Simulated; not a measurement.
**LuPd3 (element-swapped structure): how the settings move a relaxation**

How sensitive is a relaxation of LuPd3 (element-swapped structure) to its settings? A reference run comes first, then four runs with altered input.

Computed with an electronic-structure code (reference: DFT r2SCAN, plane waves, PAW, scalar-relativistic, no spin polarisation, unless a step's input says otherwise).

## 1. The starting structure

It takes space group Pm-3m (No. 221, cubic). The conventional cell has a = 4.008 Å, b = 4.008 Å, c = 4.008 Å, α = 90.00°, β = 90.00°, γ = 90.00°. Pd (site symmetry 4/mmm) has 8 Pd at 2.83 Å and 4 Lu at 2.83 Å as nearest neighbours. Lu (site symmetry m-3m) has 12 Pd at 2.83 Å as nearest neighbours.

Structure file:

```
CELL_PARAMETERS angstrom
4.00825 0.00000 0.00000
0.00000 4.00825 0.00000
0.00000 0.00000 4.00825
ATOMIC_POSITIONS crystal
Pd 0.00000 0.50000 0.50000
Pd 0.50000 0.00000 0.50000
Pd 0.50000 0.50000 0.00000
Lu 0.00000 0.00000 0.00000
```

## 2. The reference run

Input file input.yaml:

```yaml
crystal:
  lattice:
    - [4.008249, 0.0, 0.0]
    - [0.0, 4.008249, 0.0]
    - [0.0, 0.0, 4.008249]
  atoms:
    - { symbol: Pd, position: [0.0, 0.5, 0.5] }
    - { symbol: Pd, position: [0.5, 0.0, 0.5] }
    - { symbol: Pd, position: [0.5, 0.5, 0.0] }
    - { symbol: Lu, position: [0.0, 0.0, 0.0] }
  symmetry: { tolerance: 0.0003 }
kpoints:
  mp_grid: { grid: [5, 5, 5], shift: [0, 0, 0] }
magnetization:
  spin_polarized: false
scf:
  occupations: { method: fermi_dirac }
hamiltonian:
  pseudopotentials: { kind: paw }
  xc: r2scan
basis:
  ecutwfc: 500
output:
  forces: true
  stress: true
  eigenvalues: true
relax:
  max_steps: 40
  cell: {}
```

The run is started by

```
dft run input.yaml --threads 1 --pin off --max-ram 2560MiB --backend cpu --events-out ev --progress --plain --runs-dir out
```

Output, shortened:

```text
Warning: RAYON_NUM_THREADS=1 ignored (pool sized by the plan → 1); use --threads N
[...]
Pseudopotentials: kind: paw
Pseudopotential: Pd, paw, valence charge 18, recommended cutoff 500 eV (meta_gga), Pd.paw
Pseudopotential: Lu, paw, valence charge 25, recommended cutoff 500 eV (meta_gga), Lu.paw
Functional definition: r2SCAN
[...]
Crystal: 4 atoms, lattice volume = 64.397 Å³
Basis set: ecut = 500 eV, 1647 PW (Γ), exchange–correlation on 120×120×120 points (64 copies of the dense FFT grid, shifted against one another)
Bands: 48, of which v1, the nominal top of the filled ones, is band 40 counted from 1 (39 counted from 0)
Symmetry: 48 space group operations
Space group: Pm-3m (ITA 221), of the structure as read, at distance tolerance 1.2e-3 Å
k-points: 10 of 125
[...]
SCF iter   1: F=—  HF=-35704.634879 eV  |F-HF|=—  |Δ(HF+E_count)|=         —  Δρ=1.64e-2  dr2=1.50e-1  dr2_τ=4.98e-2  ethr=1.77e-3  ⟨swp⟩=6.5  Hψ=2150  notcnv=0
[...]
relax step   1: F+E_penalty+E_count = -35704.66375325 eV  Δ(F+E_penalty+E_count) = +0.000e0 eV  max|allowed force component| = 6.081e-29 eV/Å  Δτ_max = 0.0000 Å  P = +4.604 GPa  Ω = 64.397 Å³  (9 SCF iters, dr2 threshold 1.00e-7 eV, accepted)
[...]
SCF converged after 7 iterations
Free energy (F): -35704.689686 eV
[...]
E sigma→0 (E₀):  -35704.646793 eV
Entropy (-TS):   -0.085786 eV (-21.447 meV/atom)
Fermi energy:    18.993679 eV
[...]
--- Forces (eV/Å), atoms counted from 1 ---
  atom   1  Pd     0.00000000    -0.00000000     0.00000000
  atom   2  Pd     0.00000000    -0.00000000     0.00000000
  atom   3  Pd    -0.00000000     0.00000000    -0.00000000
  atom   4  Lu     0.00000000    -0.00000000    -0.00000000
[...]
--- Stress (GPa, compression-positive) ---
        0.021520       0.000000       0.000000
        0.000000       0.021520      -0.000000
        0.000000      -0.000000       0.021520
  P = ⅓ Tr σ = 0.0215 GPa (0.215 kbar)
--- Band table (eV; the first three rows and the last of 10) ---
[...]
--- Relaxed structure (4 steps of the walk, 3 accepted, 1 SCFs on fresh bases) ---
  F+E_penalty+E_count = -35704.68968618 eV   max|allowed force component| = 9.236e-30 eV/Å   (the final SCF, on the basis selected at the relaxed cell)
  cell:  # Å, volume = 66.2680 Å³
    - [4.046702455093745, -6.419766481290786e-35, -1.2037062152420224e-34]
    - [-1.2839532962581572e-34, 4.046702455093745, 0.0]
    - [4.574083617919684e-34, 0.0, 4.046702455093745]
  atoms:
    - { symbol: Pd, position: [-9.196448814485227e-47, 0.5, 0.5] }
    - { symbol: Pd, position: [0.5, 5.599174791172141e-47, 0.5] }
    - { symbol: Pd, position: [0.5, 0.5, -5.917501068144121e-48] }
    - { symbol: Lu, position: [1.5477244743123472e-47, -1.138032701700255e-47, -4.5521308068010234e-49] }
```

Run time: 17 s. Hardware: 1 thread of Intel Xeon 6975P-C (Granite Rapids), shared host; peak memory 0.52 GiB.

## 3. Changed: hubbard.sites [{species: Pd, l: d, u_eff: 5.0}], hubbard.double_counting amf

input.yaml: that of step 2 with these lines changed.

```diff
@@ -20,2 +20,3 @@
   xc: r2scan
+  hubbard: { sites: [{ species: Pd, l: d, u_eff: 5.0 }], double_counting: amf }
 basis:
```

The run is started by

```
dft run input.yaml --threads 1 --pin off --max-ram 2560MiB --backend cpu --events-out ev --progress --plain --runs-dir out
```

Output, shortened:

```text
Warning: RAYON_NUM_THREADS=1 ignored (pool sized by the plan → 1); use --threads N
Pd: projections on atomic orbitals take those of the free atom [Ar 3d10] 4s2 4p6 4d10, of charge +0.00 (hamiltonian.pseudopotentials.projection_atoms); the dataset's partial waves leave at most 1.0e-5 of an orbital's norm unspanned inside its sphere
Lu: projections on atomic orbitals take those of the free atom [Kr 4d10] 4f14 5s2 5p6 5d1 6s2, of charge +0.00 (hamiltonian.pseudopotentials.projection_atoms); the dataset's partial waves leave at most 5.1e-5 of an orbital's norm unspanned inside its sphere
[...]
Pseudopotentials: kind: paw
Pseudopotential: Pd, paw, valence charge 18, recommended cutoff 500 eV (meta_gga), Pd.paw
Pseudopotential: Lu, paw, valence charge 25, recommended cutoff 500 eV (meta_gga), Lu.paw
Functional definition: r2SCAN
[...]
Crystal: 4 atoms, lattice volume = 64.397 Å³
[...]
--- Stress (GPa, compression-positive) ---
        0.021495      -0.000000       0.000000
       -0.000000       0.021495      -0.000000
        0.000000      -0.000000       0.021495
  P = ⅓ Tr σ = 0.0215 GPa (0.215 kbar)
--- Band table (eV; the first three rows and the last of 10) ---
[...]
Occupation matrices written to <dir>
--- Relaxed structure (4 steps of the walk, 3 accepted, 1 SCFs on fresh bases) ---
  F+E_penalty+E_count = -35704.70835539 eV   max|allowed force component| = 8.152e-30 eV/Å   (the final SCF, on the basis selected at the relaxed cell)
  cell:  # Å, volume = 66.2203 Å³
    - [4.045731428039972, 2.407412430484045e-35, -1.0432120532097527e-34]
    - [2.808647835564719e-34, 4.045731428039972, 1.2839532962581572e-34]
    - [1.5246945393065616e-34, -1.925929944387236e-34, 4.045731428039972]
  atoms:
    - { symbol: Pd, position: [1.2984290961627886e-47, 0.5, 0.5] }
    - { symbol: Pd, position: [0.5, 1.3652482139150935e-47, 0.5] }
    - { symbol: Pd, position: [0.5, 0.5, 1.149689740046158e-47] }
    - { symbol: Lu, position: [-7.988989565935793e-47, -5.0073438874811234e-48, -3.0726882945906895e-48] }
```

Run time: 20 s. Hardware: 1 thread of Intel Xeon 6975P-C (Granite Rapids), shared host; peak memory 0.56 GiB.

Changing the Hubbard U moves the energy by -4.7 meV/atom. The U term adds an energy of its own, so the shift says nothing about which run is better. Cost: 51 SCF cycles against 47.

## 4. Changing settings: symmetry.detect false, tolerance left out

input.yaml: that of step 2 with these lines changed.

```diff
@@ -10,3 +10,3 @@
     - { symbol: Lu, position: [0.0, 0.0, 0.0] }
-  symmetry: { tolerance: 0.0003 }
+  symmetry: { detect: false }
 kpoints:
```

The run is started by

```
dft run input.yaml --threads 1 --pin off --max-ram 2560MiB --backend cpu --events-out ev --progress --plain --runs-dir out
```

Output, shortened:

```text
Warning: RAYON_NUM_THREADS=1 ignored (pool sized by the plan → 1); use --threads N
the start keeps a symmetry that the run doesn't impose, so 4 atoms are moved at random by 1.00e-2 Å, to let the relaxation leave a saddle point. relax.escape_saddle: false keeps them in place
[...]
Pseudopotentials: kind: paw
Pseudopotential: Pd, paw, valence charge 18, recommended cutoff 500 eV (meta_gga), Pd.paw
Pseudopotential: Lu, paw, valence charge 25, recommended cutoff 500 eV (meta_gga), Lu.paw
Functional definition: r2SCAN
[...]
Crystal: 4 atoms, lattice volume = 64.397 Å³
Basis set: ecut = 500 eV, 1647 PW (Γ), exchange–correlation on 120×120×120 points (64 copies of the dense FFT grid, shifted against one another)
Bands: 48, of which v1, the nominal top of the filled ones, is band 40 counted from 1 (39 counted from 0)
Symmetry: 1 space group operations
k-points: 63 of 125 (time reversal used)
[...]
WARN: the relaxation ended near the 48 symmetry operations of its rattled start. A stable structure does so, and so can a saddle point along a move or strain that wasn't checked. `relax.random_displacement` or `relax.escape_saddle: true` tries the moves, and a distorted `crystal.lattice` a strain
[...]
  atom   3  Pd     0.00003726     0.00002930     0.00007760
  atom   4  Lu    -0.00002578    -0.00000409    -0.00013229
[...]
--- Stress (GPa, compression-positive) ---
        0.021762      -0.000002       0.000004
       -0.000002       0.025310      -0.000013
        0.000004      -0.000013       0.022692
  P = ⅓ Tr σ = 0.0233 GPa (0.233 kbar)
--- Band table (eV; the first three rows and the last of 63) ---
[...]
--- Relaxed structure (4 steps of the walk, 3 accepted, 1 SCFs on fresh bases) ---
  F+E_penalty+E_count = -35704.68968710 eV   max|allowed force component| = 1.567e-4 eV/Å   (the final SCF, on the basis selected at the relaxed cell)
  cell:  # Å, volume = 66.2672 Å³
    - [4.04675521693552, 5.6881675792530564e-8, -1.0259114162944842e-7]
    - [5.6881675792530564e-8, 4.046592511750498, 3.042966985818162e-7]
    - [-1.0259114162944842e-7, 3.042966985818162e-7, 4.0467125711431375]
  atoms:
    - { symbol: Pd, position: [-2.0021318946008663e-5, 0.5008665745922546, 0.5008250076290576] }
    - { symbol: Pd, position: [0.4999801154296256, 0.000874260144187564, 0.5008262779004792] }
    - { symbol: Pd, position: [0.49997894899638323, 0.5008700686699958, 0.0008227664887563796] }
    - { symbol: Lu, position: [-1.9543180222623655e-5, 0.0008683019039558718, 0.0008305373009023392] }
```

Wall time 2.3 min (1 thread of Intel Xeon 6975P-C (Granite Rapids), shared host); peak memory 0.61 GiB.

With the changed use of symmetry the energy agrees within 0.5 meV/atom. Cost: 49 SCF cycles against 47, 2.3 min against 17 s.

## 5. Variant: xc revpbe, f_tol 0.02, max_displacement 0.1

input.yaml: that of step 2 with these lines changed.

```diff
@@ -19,3 +19,3 @@
   pseudopotentials: { kind: paw }
-  xc: r2scan
+  xc: revpbe
 basis:
@@ -26,2 +26,6 @@
   eigenvalues: true
+  write_density: true
+  write_potential: true
+  elf: true
+  volumetric_format: npy
 relax:
@@ -29 +33,3 @@
   cell: {}
+  f_tol: 0.02
+  max_displacement: 0.1
```

The run is started by

```
dft run input.yaml --threads 1 --pin off --max-ram 2560MiB --backend cpu --events-out ev --progress --plain --runs-dir out
```

Output, shortened:

```text
Warning: RAYON_NUM_THREADS=1 ignored (pool sized by the plan → 1); use --threads N
[...]
Pseudopotentials: kind: paw
Pseudopotential: Pd, paw, valence charge 18, recommended cutoff 420 eV (normal), Pd.paw
Pseudopotential: Lu, paw, valence charge 25, recommended cutoff 420 eV (normal), Lu.paw
Functional definition: revPBE
[...]
Crystal: 4 atoms, lattice volume = 64.397 Å³
Basis set: ecut = 500 eV, 1647 PW (Γ), exchange–correlation on 60×60×60 points (8 copies of the dense FFT grid, shifted against one another)
Bands: 48, of which v1, the nominal top of the filled ones, is band 40 counted from 1 (39 counted from 0)
Symmetry: 48 space group operations
Space group: Pm-3m (ITA 221), of the structure as read, at distance tolerance 1.2e-3 Å
k-points: 10 of 125
[...]
SCF iter   1: F=—  HF=-35679.573189 eV  |F-HF|=—  |Δ(HF+E_count)|=         —  Δρ=3.92e-3  dr2=5.15e-3  ethr=1.77e-3  ⟨swp⟩=6.5  Hψ=2136  notcnv=0
[...]
  atom   4  Lu    -0.00000000     0.00000000     0.00000000
[...]
--- Stress (GPa, compression-positive) ---
        0.029264       0.000000       0.000000
        0.000000       0.029264      -0.000000
        0.000000      -0.000000       0.029264
  P = ⅓ Tr σ = 0.0293 GPa (0.293 kbar)
--- Band table (eV; the first three rows and the last of 10) ---
[...]
--- Relaxed structure (5 steps of the walk, 5 accepted, 1 SCFs on fresh bases) ---
  F+E_penalty+E_count = -35679.75321703 eV   max|allowed force component| = 1.190e-29 eV/Å   (the final SCF, on the basis selected at the relaxed cell)
  cell:  # Å, volume = 69.7318 Å³
    - [4.116014500067891, 1.0512367613113662e-33, -1.9299422984380427e-33]
    - [1.0512367613113662e-33, 4.116014500067891, 0.0]
    - [-1.4163609799347796e-33, 0.0, 4.116014500067891]
  atoms:
    - { symbol: Pd, position: [1.5515874335045093e-35, 0.5, 0.5] }
    - { symbol: Pd, position: [0.5, -1.3764082071478113e-36, 0.5] }
    - { symbol: Pd, position: [0.5, 0.5, 2.2523043389536456e-36] }
    - { symbol: Lu, position: [4.7548647155694446e-35, 6.63178499804389e-36, 2.2523043389631774e-36] }
```

It took 16 s on 1 thread of Intel Xeon 6975P-C (Granite Rapids), shared host; peak memory 0.44 GiB.

Total energies don't compare across a change of functional; the final volume goes from 66.27 to 69.73 Å³. The walk settings changed too.

## 6. Changing settings: hubbard.sites [{species: Pd, l: d, u_eff: 4.0}], hubbard.double_counting amf, f_tol 0.005, max_displacement 0.05

input.yaml: that of step 2 with these lines changed.

```diff
@@ -20,2 +20,3 @@
   xc: r2scan
+  hubbard: { sites: [{ species: Pd, l: d, u_eff: 4.0 }], double_counting: amf }
 basis:
@@ -29 +30,3 @@
   cell: {}
+  f_tol: 0.005
+  max_displacement: 0.05
```

The run is started by

```
dft run input.yaml --threads 1 --pin off --max-ram 2560MiB --backend cpu --events-out ev --progress --plain --runs-dir out
```

Output, shortened:

```text
Warning: RAYON_NUM_THREADS=1 ignored (pool sized by the plan → 1); use --threads N
Pd: projections on atomic orbitals take those of the free atom [Ar 3d10] 4s2 4p6 4d10, of charge +0.00 (hamiltonian.pseudopotentials.projection_atoms); the dataset's partial waves leave at most 1.0e-5 of an orbital's norm unspanned inside its sphere
Lu: projections on atomic orbitals take those of the free atom [Kr 4d10] 4f14 5s2 5p6 5d1 6s2, of charge +0.00 (hamiltonian.pseudopotentials.projection_atoms); the dataset's partial waves leave at most 5.1e-5 of an orbital's norm unspanned inside its sphere
[...]
Pseudopotentials: kind: paw
Pseudopotential: Pd, paw, valence charge 18, recommended cutoff 500 eV (meta_gga), Pd.paw
Pseudopotential: Lu, paw, valence charge 25, recommended cutoff 500 eV (meta_gga), Lu.paw
Functional definition: r2SCAN
[...]
Crystal: 4 atoms, lattice volume = 64.397 Å³
[...]
       -0.000000       0.007798      -0.000000
       -0.000000      -0.000000       0.007798
  P = ⅓ Tr σ = 0.0078 GPa (0.078 kbar)
--- Band table (eV; the first three rows and the last of 10) ---
[...]
Occupation matrices written to <dir>
--- Relaxed structure (4 steps of the walk, 3 accepted, 1 SCFs on fresh bases) ---
  F+E_penalty+E_count = -35704.70401208 eV   max|allowed force component| = 5.995e-29 eV/Å   (the final SCF, on the basis selected at the relaxed cell)
  cell:  # Å, volume = 66.2365 Å³
    - [4.046060752724556, 3.851859888774472e-34, -6.419766481290786e-35]
    - [6.419766481290786e-35, 4.046060752724556, -3.209883240645393e-35]
    - [-6.419766481290786e-35, -3.209883240645393e-35, 4.046060752724556]
  atoms:
    - { symbol: Pd, position: [9.138449820276226e-47, 0.49999999999999994, 0.49999999999999994] }
    - { symbol: Pd, position: [0.49999999999999994, 1.7514627145234158e-47, 0.49999999999999994] }
    - { symbol: Pd, position: [0.49999999999999994, 0.49999999999999994, -5.690316067786285e-48] }
    - { symbol: Lu, position: [-2.1679522967389865e-46, 2.276065403400507e-49, 4.3245242664609696e-48] }
```

Run time: 23 s. Hardware: 1 thread of Intel Xeon 6975P-C (Granite Rapids), shared host; peak memory 0.56 GiB.

Changing the Hubbard U, convergence setting and walk settings moves the energy by -3.6 meV/atom. The U term adds an energy of its own, so the shift says nothing about which run is better.

## 7. Side by side

```csv
run,ending,energy change,pressure (GPa),gap (eV),force (eV/Å),cycles,time
reference,converged,0,0.0,0.00,0.00,47,17 s
"1: hubbard.sites [{species: Pd, l: d, u_eff: 5.0}], hubbard.double_counting amf",converged,-4.7 meV/atom (U changed: no physical gain or loss),0.0,0.00,0.00,51,20 s
"2: symmetry.detect false, tolerance left out",converged,0.0 meV/atom,0.0,0.00,0.00,49,2.3 min
"3: xc revpbe, f_tol 0.02, max_displacement 0.1",converged,not comparable,0.0,0.00,0.00,47,16 s
"4: hubbard.sites [{species: Pd, l: d, u_eff: 4.0}], hubbard.double_counting amf, f_tol 0.005, max_displacement 0.05",converged,-3.6 meV/atom (U changed: no physical gain or loss),0.0,0.00,0.00,50,23 s
```

Times don't compare one to one where runs were asked for different outputs or read a saved state (see the inputs); cycles may leave out searches for a lower state.

What this shows: «symmetry.detect false, tolerance left out» leaves the energy as it was. A changed U is a change of model: its shifts are not errors of convergence.

Caveats on the reference run: it is run without spin, though an odd electron count or open d shells could carry moments; its mesh is coarse for a cell with so small a gap or none.
